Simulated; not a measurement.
**YSb (rocksalt): other levels of theory at one geometry**

The task here is to estimate one member of a computed series from the others.

Computed with an electronic-structure code (DFT at several levels, plane waves, PAW, unless a step's input says otherwise).

3 further runs of the same task are left out: 2 that didn't finish, 1 set aside as unsound or not needed.

**The structure to begin with**

Symmetry: Fm-3m, No. 225, cubic system. The conventional cell has a = 6.202 Å, b = 6.202 Å, c = 6.202 Å, α = 90.00°, β = 90.00°, γ = 90.00°. Y (site symmetry m-3m) has 6 Sb at 3.10 Å as nearest neighbours. Sb (site symmetry m-3m) is surrounded by 6 Y at 3.10 Å.

Structure file:

```
CELL_PARAMETERS angstrom
0.00000 3.10114 3.10114
3.10114 0.00000 3.10114
3.10114 3.10114 0.00000
ATOMIC_POSITIONS crystal
Y 0.50000 0.50000 0.50000
Sb 0.00000 0.00000 0.00000
```

This cell comes from an earlier session at PBE: 29.824 Å³/atom at 0.07 GPa, on a 10×10×10 mesh, a metal on this mesh.

Levels to run: PBE+SOC; r²SCAN; PBEsol; LDA; HSE06. Hardware: 2 threads of Arm Neoverse V1, shared host.

The first run:

The input, input.yaml:

```yaml
crystal:
  lattice:
    - [0.0, 3.1011371727, 3.1011371727]
    - [3.1011371727, 0.0, 3.1011371727]
    - [3.1011371727, 3.1011371727, 0.0]
  atoms:
    - { symbol: "Y", position: [0.5, 0.5, 0.5] }
    - { symbol: Sb, position: [0.0, 0.0, 0.0] }
basis:
  ecutwfc: 420
  ecutrho_ratio: 4
kpoints:
  mp_grid: { grid: [10, 10, 10] }
hamiltonian:
  xc: pbe
scf:
  occupations: { method: gaussian, width: 0.05 }
output:
  forces: true
  stress: true
  eigenvalues: true
  populations: true
  dos: { projected: true, de: 0.02 }
  write_density: true
  write_potential: true
  elf: true
  volumetric_format: npy
magnetization:
  noncollinear: true
  spin_orbit: true
```

The run is started by

```bash
$ dft run input.yaml --threads 2 --pin off --max-ram 2662MiB --backend cpu --events-out ev --progress --plain --runs-dir out
```

Among the steps run: PBE+SOC; r²SCAN; PBEsol; LDA; HSE06.

One table of the session follows, with a row left open; its other results are not shown here.

```
  level  pressure (GPa)
    PBE             0.1
    LDA               ?
 PBEsol            -2.5
PBE+SOC             0.0
 r²SCAN             0.2
  HSE06            -0.3
```

**Question.** Estimate the row for LDA.

**Answer.** pressure (GPa): -4.2. In the column «pressure (GPa)» it is the lowest.

The pressure runs from -4.2 GPa (LDA) to 0.2 GPa (r²SCAN); a negative pressure means that level wants a smaller cell, a positive one a larger cell. Total energies of different levels have different zeros and can't be compared.

To keep in mind: Warnings in the runs' records: stress scf threshold loose, filled band counts differ across k points, stress exchange threshold loose.

Wall time of the runs with 2 atoms in the input: LDA single point, 1.8 s; PBEsol single point, 1.8 s; r2SCAN single point, 5.1 s; PBE single point, 10 s; PBE single point with spin-orbit coupling, 12 s; HSE06 single point, 33 s. They ran on 2 threads of Arm Neoverse V1. This isn't a like-for-like benchmark. The machines were shared, so the times are rough. The program was a development build.
